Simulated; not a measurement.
# Bi chain started as a dimerised line: period, moment and channels by functional, part 2 of 4

Aim: how far do the period, the moment and the conductance of the Bi chain started as a dimerised line depend on the functional, the datasets and spin-orbit coupling, and at what cost?

DFT PBE, plane waves, PAW; relaxation of a chain's period (the session's first sound run).

So far. Step 2 (Relaxation of atoms and period, level PBE, cutoff 420 …): The cell's length comes to 5.713 Å with no moment. The two atoms stand evenly on a line, so the true period is half of it.

## 3. Bands of the perfect wire, level PBE, cutoff 420 eV

This step: DFT PBE, plane waves, PAW; channels and complex bands of a perfect chain.

At the relaxed period the Bloch states of the perfect chain are found at each energy: those that move forward count the open channels, and those that decay describe how a disturbance dies away inside the wire itself. An energy step of 0.035 eV is under the 0.039 eV that the program asks for its thermal average at 300 K.

Contents of input.yaml:

```yaml
crystal:
  lattice:
    - [7.5, 0.0, 0.0]
    - [0.0, 7.5, 0.0]
    - [0.0, 0.0, 5.7127454575]
  atoms:
    - { symbol: Bi, position: [0.5, 0.5, 0.974966834] }
    - { symbol: Bi, position: [0.5, 0.5, 0.475033166] }
kpoints:
  mp_grid: { grid: [1, 1, 15] }
  band_path: { path: ["Γ", Z], npoints: 60 }
scf:
  occupations: { method: fermi_dirac, width: 0.05 }
hamiltonian:
  xc: pbe
output:
  transmission:
    e_range: [-2, 2]
    de: 0.035
    kmesh: [1, 1]
    reduced_basis: true
    leads: [[0, 0]]
  dos: { projected: true, e_range: [-6, 4] }
  write_potential: true
  write_density: true
  volumetric_format: npy
  elf: true
```

Run with:

```console
> dft run input.yaml --threads 4 --pin off --max-ram 8192MiB --backend cpu --events-out ev --progress --plain --runs-dir out
```

Numbers of over 12 decimals in the logs are rounded to 6 here.

The program printed:

```text
[...]
Crystal: 2 atoms, lattice volume = 321.342 Å³
Basis set: ecut = 420 eV, 6275 PW (Γ)
Bands: 19, of which v1, the nominal top of the filled ones, is band 15 counted from 1 (14 counted from 0)
Symmetry: 16 space group operations
[...]
k-points: 8 of 15
[...]
SCF iter   1: F=—  HF=-24790.774544 eV  |F-HF|=—  |Δ(HF+E_count)|=         —  Δρ=2.02e-3  dr2=2.58e-2  ethr=1.77e-3  ⟨swp⟩=6.6  Hψ=771  notcnv=0
[...]
SCF iter   6: F=-24790.767442 eV  HF=-24790.767442 eV  |F-HF|=1.80e-9  |Δ(HF+E_count)|=  6.26e-10  Δρ=9.08e-7  dr2=3.39e-9  ethr=2.45e-10  ⟨swp⟩=2.9  Hψ=602  notcnv=0
SCF 1 converged in 6 iterations: F = -24790.767442 eV  dr2 = 3.39e-9
[...]
NSCF: frozen V_eff on 61 k-points
transmission: 8 of 48 steps passed
transmission: 16 of 48 steps passed
[...]
transmission: 48 of 48 steps passed
WARN: The output density's exchange-correlation potential varies sharply where the density is thin. Do not read a vacuum level from v_tot or v_xc, or from such a field of the output density. On a cell that repeats whose density bears no net charge and no dipole along the vacuum's axis use v_es (v_loc + v_h of the components); under efield.dipole_correction with no amplitude use v_es + v_field, which holds any externa [...]
SCF converged after 6 iterations
Free energy (F): -24790.767442 eV
[...]
Internal energy: -24790.757526 eV  (E = F + TS)
E sigma→0 (E₀):  -24790.762484 eV
Entropy (-TS):   -0.009916 eV (-4.958 meV/atom)
Fermi energy:    -1.399608 eV
[...]
--- Band table (eV; the first three rows and the last of 8) ---
  k-point 0: bands = [... 11 lower, -9.4711, -5.2426, -2.9808, -2.9808, 0.4338, 0.4338, 1.4986, 3.0374]
  k-point 1: bands = [... 11 lower, -9.5852, -5.0719, -2.9569, -2.9569, 0.3572, 0.3572, 1.5183, 3.0572]
  k-point 2: bands = [... 11 lower, -9.8812, -4.6068, -2.8857, -2.8857, 0.1478, 0.1478, 1.5776, 3.1168]
  k-point 7: bands = [... 11 lower, -11.8573, -1.8698, -1.8698, -1.5549, -1.5549, -0.2029, 0.8720, 2.4950]
--- Transmission ---
  basis      : 497 plane waves across, 8 finite elements along
  points     : 1, standing for a mesh of 1 x 1
  filling    : by the input's occupations and mesh, since the crystals that have channels conduct as metals do. If one of these is a semiconductor, that mesh has misplaced its level
  energies   : 115 from -2.000000 to 1.990000 eV about the Fermi level, 0.035000 eV apart; the leads are filled to 0.000000 eV, and channels, transmission and decay are at -0.005000 eV
  crystal 0  : Bi2, at the sites [0, 0], period 5.7127 Å: whole cells are its period
    offset         : up to 0.0000 Å between an atom of the period and one for which it stands
    filled         : 38.6 meV over the level at which it is neutral
    channels       : 3.000000e0 a spin
    conductance    : 4.1323e14 S/m² at 300 K; may be off by some 0.0 % by where its bands' edges are placed, 0.0 % from the distance to neutral
```

Wall time 37 s (4 threads of Arm Neoverse V2, shared host); peak memory 0.59 GiB.

This step gave:

```
channels at the energy nearest the Fermi level, one spin : 3
conductance of the lead as this run defines it           : 3.000 G₀
band gap                                                 : 0 eV
```

Open channels of the lead, one spin against energy, zero at the Fermi level:

```
energy (eV)  open channels of the lead, one spin
     -2.000                                    1
     -1.790                                    1
     -1.615                                    1
     -1.405                                    3
     -1.195                                    3
     -0.985                                    3
     -0.810                                    3
     -0.600                                    3
     -0.390                                    3
     -0.215                                    3
     -0.005                                    3
      0.205                                    3
      0.415                                    3
      0.590                                    3
      0.800                                    3
      1.010                                    3
      1.185                                    3
      1.395                                    3
      1.605                                    3
      1.815                                    3
```

The slowest values at each energy, most degenerate partners merged, listed up to 1.5 1/Å. Table of Im kz of the slowest decaying states by energy, zero at the Fermi level:

```csv
energy (eV),decay 1 (Å⁻¹),decay 2 (Å⁻¹),decay 3 (Å⁻¹),decay 4 (Å⁻¹)
-2.0000,0.304,1.15,1.32,1.40
-1.7550,0.197,1.12,1.29,1.38
-1.5100,1.09,1.27,1.36,1.43
-1.2650,1.06,1.24,1.34,1.41
-0.9850,1.03,1.21,1.32,1.38
-0.7400,0.994,1.18,1.30,1.36
-0.4950,0.960,1.16,1.28,1.33
-0.2500,0.924,1.13,1.26,1.30
-0.0050,0.887,1.10,1.23,1.28
0.2400,0.849,1.07,1.21,1.25
0.4850,0.809,1.03,1.19,1.22
0.7650,0.760,0.997,1.16,1.19
1.0100,0.715,0.963,1.14,1.16
1.2550,0.667,0.928,1.11,1.13
1.5000,0.616,0.892,1.08,1.10
1.7450,0.559,0.854,1.06,1.07
```

Electronic bands along the path, in eV, zero at the Fermi level:

| point | band 13 | band 14 | band 15 | band 16 | band 17 | band 18 | band 19 |
| --- | --- | --- | --- | --- | --- | --- | --- |
| Γ | -3.84 | -1.58 | -1.58 | 1.83 | 1.83 | 2.90 | 4.44 |
| halfway | -1.94 | -1.25 | -1.25 | 0.99 | 0.99 | 3.17 | 4.72 |
| Z | -0.32 | -0.32 | -0.32 | -0.32 | 1.73 | 1.73 | 4.04 |

The electronic bands as a text plot (rows in eV, shown from -3.8 to 3.7 only):

```
    3.5 |                                     ********
    3.2 |                      ***************       ***
    2.9 |**********************                         **
    2.6 |                                                 **
    2.3 |                                                   ***
    2.0 |****                                                  **
    1.7 |    ************                                       *
    1.3 |                ********                            ***
    1.0 |                        ******                    **
    0.7 |                              *******           **
    0.4 |                                     ******  ***
    0.1 |                                           ********
   -0.2 |                                         **        *****
   -0.5 |                                      ***     *********
   -0.9 |                                    **********
   -1.2 |                         ************
   -1.5 |*************************     ***
   -1.8 |                            **
   -2.1 |                         ***
   -2.4 |                      ***
   -2.7 |                  ****
   -3.1 |              ****
   -3.4 |          ****
   -3.7 |**********
         Γ                                                      Z
```

Electrostatic potential energy in the ca plane at fractional y = 0.500, with atoms of Bi within 0.2 Å of it. With pseudopotentials it is smooth inside the atoms' cores, unlike the true potential.

Values in eV, 21 rows by 16 columns, each cell a mean:
```
  3   3   3   3   3   3   3   3   3   3   3   3   3   3   3   3
  3   3   3   3   3   3   3   3   3   3   3   3   3   3   3   3
  3   3   3   3   3   3   3   3   3   3   3   3   3   3   3   3
  3   3   3   3   3   3   3   3   3   3   3   3   3   3   3   3
  2   2   3   3   3   3   2   2   2   2   3   3   3   3   2   2
  1   1   2   2   2   2   1   1   1   1   2   2   2   2   1   1
 -4  -2   0   1   1   0  -3  -4  -4  -2   0   1   1   0  -3  -4
-19 -11  -4  -1  -1  -5 -13 -21 -19 -11  -4  -1  -1  -5 -13 -21
-60 -33 -12  -4  -5 -15 -42 -63 -60 -34 -11  -4  -5 -16 -41 -64
-91 -62 -22  -7  -8 -29 -75 -92 -91 -64 -21  -7  -9 -30 -74 -92
-93 -70 -25  -8  -9 -33 -81 -93 -92 -72 -24  -7 -10 -34 -81 -93
-80 -47 -16  -5  -6 -21 -58 -82 -79 -49 -16  -5  -7 -22 -57 -83
-34 -19  -7  -2  -3  -9 -23 -36 -34 -19  -7  -2  -3  -9 -23 -37
 -9  -5  -1   0   0  -2  -6  -9  -9  -5  -1   0   0  -2  -6  -9
 -1   0   1   2   2   1   0  -1  -1   0   1   2   2   1   0  -1
  2   2   2   3   3   2   2   2   2   2   2   3   3   2   2   2
  3   3   3   3   3   3   3   3   3   3   3   3   3   3   3   3
  3   3   3   3   3   3   3   3   3   3   3   3   3   3   3   3
  3   3   3   3   3   3   3   3   3   3   3   3   3   3   3   3
  3   3   3   3   3   3   3   3   3   3   3   3   3   3   3   3
  3   3   3   3   3   3   3   3   3   3   3   3   3   3   3   3
```
Columns run along c (5.7 Å; values clipped at the 3rd and 97th percentile), rows up along a (7.5 Å). Atoms in or near the plane, at fractional coordinates: Bi at (0.97, 0.50), Bi at (0.48, 0.50).

Valence density in the ca plane at fractional y = 0.500, with atoms of Bi within 0.2 Å of it. It is the smooth field of the valence electrons, not physical close to the nuclei.

Values in e/Å³, 21 rows by 16 columns, each cell a mean:
```
0.0 0.0 0.0 0.0 0.0 0.0 0.0 0.0 0.0 0.0 0.0 0.0 0.0 0.0 0.0 0.0
0.0 0.0 0.0 0.0 0.0 0.0 0.0 0.0 0.0 0.0 0.0 0.0 0.0 0.0 0.0 0.0
0.0 0.0 0.0 0.0 0.0 0.0 0.0 0.0 0.0 0.0 0.0 0.0 0.0 0.0 0.0 0.0
0.0 0.0 0.0 0.0 0.0 0.0 0.0 0.0 0.0 0.0 0.0 0.0 0.0 0.0 0.0 0.0
0.0 0.0 0.0 0.0 0.0 0.0 0.0 0.0 0.0 0.0 0.0 0.0 0.0 0.0 0.0 0.0
0.1 0.1 0.0 0.0 0.0 0.0 0.1 0.1 0.1 0.1 0.0 0.0 0.0 0.0 0.1 0.1
0.2 0.2 0.1 0.1 0.1 0.1 0.2 0.2 0.2 0.2 0.1 0.1 0.1 0.1 0.2 0.2
0.8 0.5 0.2 0.2 0.2 0.3 0.6 0.9 0.8 0.5 0.2 0.2 0.2 0.3 0.5 0.9
3.1 1.5 0.5 0.3 0.3 0.6 2.0 3.3 3.1 1.5 0.5 0.3 0.3 0.7 1.9 3.4
6.1 3.3 0.9 0.4 0.4 1.2 4.2 6.5 6.1 3.4 0.9 0.4 0.4 1.3 4.1 6.5
6.9 3.8 1.1 0.4 0.4 1.5 4.8 7.3 6.9 3.9 1.0 0.4 0.5 1.5 4.7 7.4
4.6 2.3 0.7 0.3 0.3 0.9 3.0 4.9 4.6 2.4 0.7 0.3 0.4 0.9 2.9 4.9
1.5 0.8 0.3 0.2 0.2 0.4 1.0 1.7 1.5 0.8 0.3 0.2 0.2 0.4 1.0 1.7
0.4 0.3 0.2 0.1 0.1 0.2 0.3 0.4 0.4 0.3 0.2 0.1 0.1 0.2 0.3 0.4
0.1 0.1 0.1 0.1 0.1 0.1 0.1 0.1 0.1 0.1 0.1 0.1 0.1 0.1 0.1 0.1
0.0 0.0 0.0 0.0 0.0 0.0 0.0 0.0 0.0 0.0 0.0 0.0 0.0 0.0 0.0 0.0
0.0 0.0 0.0 0.0 0.0 0.0 0.0 0.0 0.0 0.0 0.0 0.0 0.0 0.0 0.0 0.0
0.0 0.0 0.0 0.0 0.0 0.0 0.0 0.0 0.0 0.0 0.0 0.0 0.0 0.0 0.0 0.0
0.0 0.0 0.0 0.0 0.0 0.0 0.0 0.0 0.0 0.0 0.0 0.0 0.0 0.0 0.0 0.0
0.0 0.0 0.0 0.0 0.0 0.0 0.0 0.0 0.0 0.0 0.0 0.0 0.0 0.0 0.0 0.0
0.0 0.0 0.0 0.0 0.0 0.0 0.0 0.0 0.0 0.0 0.0 0.0 0.0 0.0 0.0 0.0
```
Columns run along c (5.7 Å), rows up along a (7.5 Å). Atoms in or near the plane, at fractional coordinates: Bi at (0.97, 0.50), Bi at (0.48, 0.50).

ELF in the ca plane at fractional y = 0.500, with atoms of Bi within 0.2 Å of it. It is the smooth field of the valence electrons, not physical close to the nuclei.

Ten even steps from '0' (0.00) to '9' (0.54), each cell a mean:
```
0000000000000000
0000000000000000
2111111221111112
4432234444322344
7654457776544578
9975679999756799
9986789999867899
8887788888877888
5776677557767775
2576674225766742
2476673324766733
3676676336766763
7877778778777787
8887788888877888
9976689999766899
9865568998655689
6543345665433456
3221122332211223
1000000110000001
0000000000000000
0000000000000000
```
Columns run along c (5.7 Å), rows up along a (7.5 Å). Atoms in or near the plane, at fractional coordinates: Bi at (0.97, 0.50), Bi at (0.48, 0.50).

By hand: the program gives 4.1323 × 10^14 S/m² over the cell's cross-section of 56.25 Å² = 5.625 × 10^-19 m², so one cell conducts 2.324 × 10^-4 S. Divided by G0 = 2e²/h = 7.748 × 10^-5 S this is 3.00 G0, a resistance of 4.30 kΩ.

At the computed energy nearest the Fermi level there are 3 channels a spin, and the thermal average gives 3.00 G₀.

## 4. The relaxed wire, cutoff 500 eV

This step: DFT r2SCAN, plane waves, PAW; relaxation of a chain's period.

The relaxation is repeated under another functional. r2SCAN also reads the kinetic-energy density; it often gives larger moments and wider gaps than PBE, at a higher cost. Against the first PBE run of this kind, the cutoff is 500 eV against 420.

Contents of input.yaml:

```yaml
crystal:
  lattice:
    - [7.5, 0.0, 0.0]
    - [0.0, 7.5, 0.0]
    - [0.0, 0.0, 5.624]
  atoms:
    - { symbol: Bi, position: [0.5, 0.5, 0.0], spin: 0.5 }
    - { symbol: Bi, position: [0.5, 0.5, 0.45], spin: 0.5 }
magnetization:
  spin_polarized: true
kpoints:
  mp_grid: { grid: [1, 1, 15] }
scf:
  occupations: { method: fermi_dirac, width: 0.05 }
hamiltonian:
  xc: r2scan
relax:
  cell: { fix: [a, b, alpha, beta, gamma] }
  max_steps: 60
```

The program printed:

```text
[...]
Crystal: 2 atoms, lattice volume = 316.350 Å³
Basis set: ecut = 500 eV, 8037 PW (Γ), exchange–correlation on 240×240×180 points (64 copies of the dense FFT grid, shifted against one another)
Bands: 20, of which v1, the nominal top of the filled ones, is band 15 counted from 1 (14 counted from 0)
Symmetry: 16 space group operations
[...]
0.000000       0.240791       0.000000
        0.000000       0.000000       0.012706
  P = ⅓ Tr σ = 0.1648 GPa (1.648 kbar)
--- Relaxed structure (5 steps of the walk, 5 accepted, 1 SCFs on fresh bases) ---
[...]
cell:  # Å, volume = 318.5214 Å³
    - [7.5, 0.0, 0.0]
    - [0.0, 7.5, 0.0]
    - [0.0, 0.0, 5.662603]
  atoms:
    - { symbol: Bi, position: [0.5, 0.5, -0.024996] }
    - { symbol: Bi, position: [0.5, 0.5, 0.474996] }
[key lines of the parts left out:]
SCF converged after 14 iterations
Magnetization: 0.0000 μB (15.0000 up, 15.0000 down)
Free energy (F): -24819.519472 eV
Fermi energy:    -1.521774 eV
```

Elapsed: 1.7 min, on 4 threads; peak memory 1.3 GiB; 3.8 min of CPU time.

Relaxation path:

| step | energy less that of the first step (eV) | largest force component (eV/Å) | pressure (GPa) | volume (Å³) |
| --- | --- | --- | --- | --- |
| 1 | 0.0000 | 2.8210 | 1.52 | 316.35 |
| 2 | -0.2882 | 0.0471 | -0.36 | 328.05 |
| 3 | -0.3416 | 0.1245 | 0.05 | 320.18 |
| 4 | -0.3438 | 0.0404 | 0.26 | 317.30 |
| 5 | -0.3451 | 0.0003 | 0.17 | 318.52 |
| 6* | -0.3452 | 0.0003 | 0.16 | 318.52 |

Relaxation steps marked * repeat the geometry before them on a plane-wave basis chosen anew for their cell, so energy and pressure can jump there.

The run keeps the 16 symmetry operations that it works with, so distortions that break them were not tested.

| cell as run | before | after | change |
| --- | --- | --- | --- |
| c (Å) | 5.624 | 5.663 | +0.7 % |

The atoms that moved most (Å, along periodic axes as changes of fractional coordinates times the final cell, across vacuum about the mean position):

```
atom     dx     dy      dz  length
 Bi1  0.000  0.000  -0.142   0.142
 Bi2  0.000  0.000   0.142   0.142
```

The relaxed structure:

```
Bi
1.0
     7.50000    0.00000    0.00000
     0.00000    7.50000    0.00000
     0.00000    0.00000    5.66260
Bi
2
Direct
  0.50000 0.50000 0.97500
  0.50000 0.50000 0.47500
```

The cell's length comes to 5.663 Å, -0.9 % against the first run, with no moment. The two atoms stand evenly on a line, so the true period is half of it.

## 5. The wire at its relaxed period, level r2SCAN, cutoff 500 eV

This step: DFT r2SCAN, plane waves, PAW; channels and complex bands of a perfect chain.

The channels are counted again under r2SCAN, at the period that it gave. Its window is narrower, to save time.

Contents of input.yaml:

```yaml
crystal:
  lattice:
    - [7.5, 0.0, 0.0]
    - [0.0, 7.5, 0.0]
    - [0.0, 0.0, 5.6626029825]
  atoms:
    - { symbol: Bi, position: [0.5, 0.5, 0.975004229] }
    - { symbol: Bi, position: [0.5, 0.5, 0.474995771] }
kpoints:
  mp_grid: { grid: [1, 1, 15] }
  band_path: { path: ["Γ", Z], npoints: 60 }
scf:
  occupations: { method: fermi_dirac, width: 0.05 }
hamiltonian:
  xc: r2scan
output:
  transmission:
    e_range: [-0.7, 0.7]
    de: 0.035
    kmesh: [1, 1]
    reduced_basis: true
    leads: [[0, 0]]
  dos: { projected: true, e_range: [-6, 4] }
```

The program printed:

```text
Warning: the atoms were moved onto the symmetric positions of the space group found under crystal.symmetry.tolerance 1.0e-5 (fractional; no operation is sought that the atoms, as they stand in a round, miss by more than twice it, and no atom is moved by as much as it), and the run uses the moved positions. Before a round's move an operation carried an atom to 4.79e-5 Å from where it should land, the largest such dist [...]
[...]
k-point 7: bands = [... 11 lower, -12.4042, -2.0584, -2.0584, -1.7100, -1.7100, -0.0315, 1.1412, 3.0577]
--- Transmission ---
  basis      : 593 plane waves across, 8 finite elements along
  points     : 1, standing for a mesh of 1 x 1
[...]
crystal 0  : Bi2, at the sites [0, 0], period 5.6626 Å: whole cells are its period
[...]
filled         : 29.5 meV over the level at which it is neutral
    channels       : 3.000000e0 a spin
[...]
[key lines of the parts left out:]
SCF converged after 6 iterations
Free energy (F): -24819.519472 eV
Fermi energy:    -1.521842 eV
```

Wall time 38 s (4 threads); peak memory 1.1 GiB; 96 s of CPU time.

At the computed energy nearest the Fermi level there are 3 channels a spin, and the thermal average gives 3.00 G₀.

## 6. Relaxing the period

This step: DFT PBEsol, plane waves, PAW; relaxation of a chain's period.

The relaxation is repeated under another functional. PBEsol weakens PBE's gradient terms and usually lands between LDA and PBE.

Contents of input.yaml:

```yaml
crystal:
  lattice:
    - [7.5, 0.0, 0.0]
    - [0.0, 7.5, 0.0]
    - [0.0, 0.0, 5.624]
  atoms:
    - { symbol: Bi, position: [0.5, 0.5, 0.0], spin: 0.5 }
    - { symbol: Bi, position: [0.5, 0.5, 0.45], spin: 0.5 }
magnetization:
  spin_polarized: true
kpoints:
  mp_grid: { grid: [1, 1, 15] }
scf:
  occupations: { method: fermi_dirac, width: 0.05 }
hamiltonian:
  xc: pbesol
relax:
  cell: { fix: [a, b, alpha, beta, gamma] }
  max_steps: 60
```

The program printed:

```text
[...]
Crystal: 2 atoms, lattice volume = 316.350 Å³
Basis set: ecut = 420 eV, 6211 PW (Γ), exchange–correlation on 108×108×80 points (8 copies of the dense FFT grid, shifted against one another)
Bands: 20, of which v1, the nominal top of the filled ones, is band 15 counted from 1 (14 counted from 0)
Symmetry: 16 space group operations
[...]
0.000000       0.255669       0.000000
        0.000000       0.000000       0.017544
  P = ⅓ Tr σ = 0.1763 GPa (1.763 kbar)
--- Relaxed structure (6 steps of the walk, 5 accepted, 1 SCFs on fresh bases) ---
[...]
cell:  # Å, volume = 317.1055 Å³
    - [7.5, 0.0, 0.0]
    - [0.0, 7.5, 0.0]
    - [0.0, 0.0, 5.637431]
  atoms:
    - { symbol: Bi, position: [0.5, 0.5, -0.024998] }
    - { symbol: Bi, position: [0.5, 0.5, 0.474998] }
[key lines of the parts left out:]
SCF converged after 5 iterations
Magnetization: 0.0000 μB (15.0000 up, 15.0000 down)
Free energy (F): -24481.304646 eV
Fermi energy:    -1.425450 eV
```

The job ended after 24 s (4 threads; peak memory 0.59 GiB).

Step by step:

| step | energy less that of the first step (eV) | largest force component (eV/Å) | pressure (GPa) | volume (Å³) |
| --- | --- | --- | --- | --- |
| 1 | 0.0000 | 2.8563 | 1.42 | 316.35 |
| 2 | -0.3035 | 0.2260 | -0.16 | 324.47 |
| 3 | -0.3219 | 0.2413 | -0.10 | 322.12 |
| 4 | -0.0831 | 2.2755 | 1.53 | 306.67 |
| 5 | -0.3425 | 0.0388 | 0.30 | 315.53 |
| 6 | -0.3445 | 0.0001 | 0.18 | 317.11 |
| 7* | -0.3446 | 0.0001 | 0.18 | 317.11 |

Relaxation steps marked * repeat the geometry before them on a plane-wave basis chosen anew for their cell, so energy and pressure can jump there. Relaxation step 4 was tried and not accepted.

Forces are held to the 16 operations that the run works with; a distortion that breaks them can't arise in this run.

```csv
cell as run,before,after,change
c (Å),5.624,5.637,+0.2 %
```

The atoms that moved most (Å, along periodic axes as changes of fractional coordinates times the final cell, across vacuum about the mean position):

```csv
atom,dx,dy,dz,length
Bi1,0.000,0.000,-0.141,0.141
Bi2,0.000,0.000,0.141,0.141
```

The relaxed structure:

```xyz
2
Lattice="7.5000 0.0000 0.0000 0.0000 7.5000 0.0000 0.0000 0.0000 5.6374" Properties=species:S:1:pos:R:3
Bi    3.7500    3.7500   -0.1409
Bi    3.7500    3.7500    2.6778
```

The cell's length comes to 5.637 Å, -1.3 % against the first run, with no moment. The two atoms stand evenly on a line, so the true period is half of it.

[end of part 2 of 4]

[Logs are printed without paths, hosts, clocks, repeated set-up lines and the standing remarks that a program may print on its own settings, such as how far it seeks lower states.]

[Hosts, paths, dates, database ids (printed as entryN), source tags and the programs' standing remarks are cut or masked in the printed files.]
